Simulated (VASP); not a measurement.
# SnO₂: convergence, equation of state

SnO₂, R-3m (no. 166), 3 atoms in the cell. AM05; PAW potentials Sn_d, O (PBE set). VASP 6.6.1.

Wanted: equilibrium volume within 0.05 %; bulk modulus within 0.4 %.

What the run is for: equation of state.

The series start from Plane-wave cutoff (eV): 520; k-point mesh: 8 × 8 × 8; Volumes: 5 from 0.92 to 1.08; Precision mode (PREC): Accurate; Electronic threshold (eV): 1e-6; Aspherical gradient terms in the spheres (LASPH): yes; Start of each volume: each volume from scratch. Each series keeps the choices made before it, and each single choice may use up half of a tolerance. Times cover all steps of a run.

## Plane-wave cutoff (eV)

| Plane-wave cutoff (eV) | Equilibrium volume (Å³/atom) | Bulk modulus (GPa) |
|---|---|---|
| 320 | 13.96 | 152.3 |
| 400 | 14.07 | 155.9 |
| 460 | 14.07 | 153 |
| 520 | 14.08 | 152.8 |
| 600 | 14.07 | 152.6 |
| 700 | 14.07 | 152.6 |
| 840 (reference) | 14.07 | 152.9 |

## k-point mesh

| k-point mesh | Equilibrium volume (Å³/atom) | Bulk modulus (GPa) |
|---|---|---|
| 3 × 3 × 3 | 14.1 | 151.2 |
| 4 × 4 × 4 | 14.08 | 152.6 |
| 5 × 5 × 5 | 14.07 | 152.6 |
| 7 × 7 × 7 | 14.07 | 152.6 |
| 8 × 8 × 8 | 14.07 | 152.6 |
| 10 × 10 × 10 | 14.07 | 152.7 |
| 13 × 13 × 13 (reference) | 14.07 | 152.7 |

## Volumes

| Volumes | Equilibrium volume (Å³/atom) | Bulk modulus (GPa) | Time (s) |
|---|---|---|---|
| 5 from 0.88 to 1.12 | 14.07 | 152.5 | 67 |
| 5 from 0.92 to 1.08 | 14.07 | 152.6 | 48 |
| 7 from 0.91 to 1.09 (reference) | 14.07 | 152.5 | 90 |

## Precision mode (PREC)

| Precision mode (PREC) | Equilibrium volume (Å³/atom) | Bulk modulus (GPa) |
|---|---|---|
| SingleN | 14.08 | 152.1 |
| Normal | 14.07 | 152.5 |
| Accurate (reference) | 14.07 | 152.5 |

## Electronic threshold (eV)

| Electronic threshold (eV) | Equilibrium volume (Å³/atom) | Bulk modulus (GPa) | Time (s) |
|---|---|---|---|
| 0.001 | 14.07 | 152.6 | 30 |
| 0.0001 | 14.07 | 152.5 | 27 |
| 1e-5 | 14.07 | 152.5 | 29 |
| 1e-6 | 14.07 | 152.5 | 35 |
| 1e-7 (reference) | 14.07 | 152.5 | 32 |

## Aspherical gradient terms in the spheres (LASPH)

| Aspherical gradient terms in the spheres (LASPH) | Equilibrium volume (Å³/atom) | Bulk modulus (GPa) | Time (s) |
|---|---|---|---|
| yes | 14.07 | 152.6 | 30 |
| no | 14.07 | 152.5 | 23 |

## Start of each volume

| Start of each volume | Equilibrium volume (Å³/atom) | Bulk modulus (GPa) | Time (s) |
|---|---|---|---|
| each volume from scratch | 14.07 | 152.6 | 30 |
| orbitals of the volume before (WAVECAR) | 14.07 | 152.6 | 23 |

## Question

The rows run from the loosest to the tightest (no order: aspherical gradient terms in the spheres, start of each volume). For each series: choose the loosest value from which every tighter one stays within half of the tolerance; where there is no order, keep the first row unless others stay within half of the tolerance and take at least 30 % less time, and then take the fastest.

## Answer

- Plane-wave cutoff (eV): 600
- k-point mesh: 5 × 5 × 5
- Volumes: 5 from 0.88 to 1.12
- Precision mode (PREC): Normal
- Electronic threshold (eV): 0.001
- Aspherical gradient terms in the spheres (LASPH): yes
- Start of each volume: each volume from scratch

- Volumes: the chosen value ran slower here than the next tighter one.

## All choices together

| Input | Equilibrium volume (Å³/atom) | Bulk modulus (GPa) | Time (s) |
|---|---|---|---|
| the program's defaults (naive) | 14.09 | 148.3 | 19 |
| chosen settings | 14.07 | 152.6 | 30 |
| reference settings throughout | 14.07 | 152.8 | 713 |

The tolerance is met.

## The input

INCAR:
```
SYSTEM = SnO2
ALGO     = Normal         ! electronic algorithm
EDIFF    = 0.001          ! SCF threshold, eV
EFERMI   = MIDGAP       
ENCUT    = 600            ! plane-wave cutoff, eV
GGA      = AM             ! functional
GGA_COMPAT= .False.      
ISIF     = 2              ! what is computed and relaxed
ISMEAR   = 0              ! smearing method
KPAR     = 8            
LASPH    = .True.         ! aspherical terms in the spheres
LCHARG   = .False.        ! write CHGCAR
LREAL    = .False.        ! projectors in reciprocal space
LWAVE    = .False.        ! write WAVECAR
NELM     = 120            ! most SCF steps
NSW      = 0              ! ionic steps
PREC     = Normal         ! precision mode
SIGMA    = 0.03           ! smearing width, eV
```

KPOINTS:
```
Automatic mesh
0
Gamma
  5 5 5
  0 0 0
```

POSCAR.step1:
```
SnO2
1.0
    1.5496343742      0.8946818231      4.6003309265
   -1.5496343742      0.8946818231      4.6003309265
    0.0000000000     -1.7893636463      4.6003309265
Sn O
1 2
Direct
    0.5000000000      0.5000000000      0.5000000000
    0.7628300000      0.7628300000      0.7628300000
    0.2371700000      0.2371700000      0.2371700000
```

POSCAR.step2:
```
SnO2
1.0
    1.5840819130      0.9145701189      4.7025938089
   -1.5840819130      0.9145701189      4.7025938089
    0.0000000000     -1.8291402378      4.7025938089
Sn O
1 2
Direct
    0.5000000000      0.5000000000      0.5000000000
    0.7628300000      0.7628300000      0.7628300000
    0.2371700000      0.2371700000      0.2371700000
```

POSCAR.step3:
```
SnO2
1.0
    1.6170930752      0.9336291223      4.8005925840
   -1.6170930752      0.9336291223      4.8005925840
    0.0000000000     -1.8672582446      4.8005925840
Sn O
1 2
Direct
    0.5000000000      0.5000000000      0.5000000000
    0.7628300000      0.7628300000      0.7628300000
    0.2371700000      0.2371700000      0.2371700000
```

POSCAR.step4:
```
SnO2
1.0
    1.6488088345      0.9519402245      4.8947457539
   -1.6488088345      0.9519402245      4.8947457539
    0.0000000000     -1.9038804490      4.8947457539
Sn O
1 2
Direct
    0.5000000000      0.5000000000      0.5000000000
    0.7628300000      0.7628300000      0.7628300000
    0.2371700000      0.2371700000      0.2371700000
```

POSCAR.step5:
```
SnO2
1.0
    1.6793492510      0.9695727422      4.9854097356
   -1.6793492510      0.9695727422      4.9854097356
    0.0000000000     -1.9391454843      4.9854097356
Sn O
1 2
Direct
    0.5000000000      0.5000000000      0.5000000000
    0.7628300000      0.7628300000      0.7628300000
    0.2371700000      0.2371700000      0.2371700000
```

Commands (each step's output is kept before the next begins):
```
cat potpaw_PBE.64/Sn_d/POTCAR potpaw_PBE.64/O/POTCAR > POTCAR
cp POSCAR.step1 POSCAR
mpirun -np 8 vasp_std > vasp.out
cp POSCAR.step2 POSCAR
mpirun -np 8 vasp_std > vasp.out
cp POSCAR.step3 POSCAR
mpirun -np 8 vasp_std > vasp.out
cp POSCAR.step4 POSCAR
mpirun -np 8 vasp_std > vasp.out
cp POSCAR.step5 POSCAR
mpirun -np 8 vasp_std > vasp.out
```

Limits: Every volume keeps the cell's shape and the atoms' fractional positions, so the modulus is that of a clamped cell, stiffer than the relaxed one, above all in layered crystals.

The chosen input took VASP 6.6.1 30 s on 8 cores (Intel Xeon 6975P-C (Granite Rapids)), a shared host.

## An input that fails: cutoff far too low, on coarse grids (PREC = Low)

It runs to its end, but against the unchanged starting input it is off by 0.63 % in the equilibrium volume, 4 % in the bulk modulus.

Changes against the starting input:
```
(all steps)
- PREC = Accurate
- NELM = 120
- ENCUT = 520
+ PREC = Low
+ NELM = 76
+ ENCUT = 240
```
